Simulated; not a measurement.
# Rb2Te

```xyz
3
Lattice="0.0000 4.3001 4.3001 4.3001 0.0000 4.3001 4.3001 4.3001 0.0000" Properties=species:S:1:pos:R:3 pbc="T T T"
Te    0.0000    0.0000    0.0000
Rb    2.1500    2.1500    2.1500
Rb    6.4501    6.4501    6.4501
```

Atom numbers follow the list: Te1, Rb2, Rb3.

The structure comes from a relaxation in the same program, started in the fluorite type, and has space group Fm-3m. Whether it is a known phase or the ground state wasn't checked.

No spin–orbit coupling, which matters for the heavy atoms here.

Levels of theory: DFT, PBE, all-electron LAPW, scalar-relativistic; DFT, PBE, PAW with the program's default frozen-core files, scalar-relativistic.

For LAPW: a Γ-centred 8×8×8 k mesh, Fermi–Dirac smearing of 0.03 eV, basis error target 1 meV/atom, no spin polarisation. PAW takes a cutoff of 420 eV at this cell. The runs share mesh, smearing and spin set-up. Values come from LAPW unless marked.

```yaml
Band_gap: 1.89 eV, indirect from X (0.5, 0, 0.5) to Γ
Smallest_direct_gap_on_the_path: 2.07 eV
Löwdin_charges_with_0.13_e_of_the_cell_spilling_out_of_the_atomic_basis_so_their_sizes_and_signs_hang_on_that_basis: Te1 -1.22, Rb2 0.67 e
Bader_charges_from_the_PAW_run: Te1 -1.48, Rb2 +0.74 e
Volume_per_atom: 53.01 Å³
Pressure_at_this_cell: 0.1 kbar
```

Of two timed runs behind this (inputs of 3 atoms), the shorter needed 21 s of wall time and the longer 23 s, on one thread (processor not recorded). The program was a development build.
